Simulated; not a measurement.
# TlF: a single-point run

The task is a single-point run on TlF. The structure is shown as the input types it. The cell is built on a prototype (rocksalt) and needn't be the phase found in nature.

Method: density functional or hybrid calculation with the settings of its input, plane waves (as first typed).

2 further runs of the same task are left out: 1 for a known fault of the program, 1 that didn't finish.

## Step 1: The system as given

It takes space group Fm-3m (No. 225, cubic). Conventional cell: a = 5.566 Å, b = 5.566 Å, c = 5.566 Å, α = 90.00°, β = 90.00°, γ = 90.00°. Tl (site symmetry m-3m) is surrounded by 6 F at 2.78 Å. F (site symmetry m-3m) is surrounded by 6 Tl at 2.78 Å.

Structure file:

```cif
data_structure
_symmetry_space_group_name_H-M 'Fm-3m'
_symmetry_Int_Tables_number 225
_cell_length_a 5.5659
_cell_length_b 5.5659
_cell_length_c 5.5659
_cell_angle_alpha 90.000
_cell_angle_beta 90.000
_cell_angle_gamma 90.000
_cell_volume 172.43
loop_
_atom_site_label
_atom_site_type_symbol
_atom_site_symmetry_multiplicity
_atom_site_Wyckoff_symbol
_atom_site_fract_x
_atom_site_fract_y
_atom_site_fract_z
_atom_site_occupancy
Tl1 Tl 4 a 0.00000 0.00000 0.00000 1
F1 F 4 b 0.50000 0.00000 0.00000 1
```

## Step 2: The run

input.yaml reads:

```yaml
crystal:
  lattice:
    - [0.0, 2.7829731036, 2.7829731036]
    - [2.7829731036, 0.0, 2.7829731036]
    - [2.7829731036, 2.7829731036, 0.0]
  atoms:
    - { symbol: Tl, position: [0.0, 0.0, 0.0] }
    - { symbol: F, position: [0.5, 0.5, 0.5] }
kpoints:
  mp_grid: { grid: [6, 6, 6] }
hamiltonian:
  xc: pbe
scf:
  occupations: { method: fixed }
  n_extra_bands: 4
  max_iter: 82
output:
  forces: true
  stress: true
  eigenvalues: true
basis:
  ecutwfc: 120
```

Started as:

```
dft run input.yaml --threads 4 --pin off --max-ram 3686MiB --backend cpu --events-out ev --progress --plain --runs-dir out
```

**Question.** How will this run end, and is anything wrong with its input?

This run ends as converged, with warnings (cutoff below recommended). Its log warns: «basis.ecutwfc = 120 eV is below the records' recommended 420 eV ...»

The suspect setting: basis.ecutwfc is 120. The cutoff lies far under what these potentials need. The potentials' recommended cutoff is 420 eV.

The test: delete basis.ecutwfc (the default then holds).

Cost: of two timed runs behind this (inputs of 2 atoms), the shorter needed 0.6 s of wall time and the longer 0.85 s, on 4 threads (processor not recorded). For example: PBE single point, 0.85 s. The program was a development build.
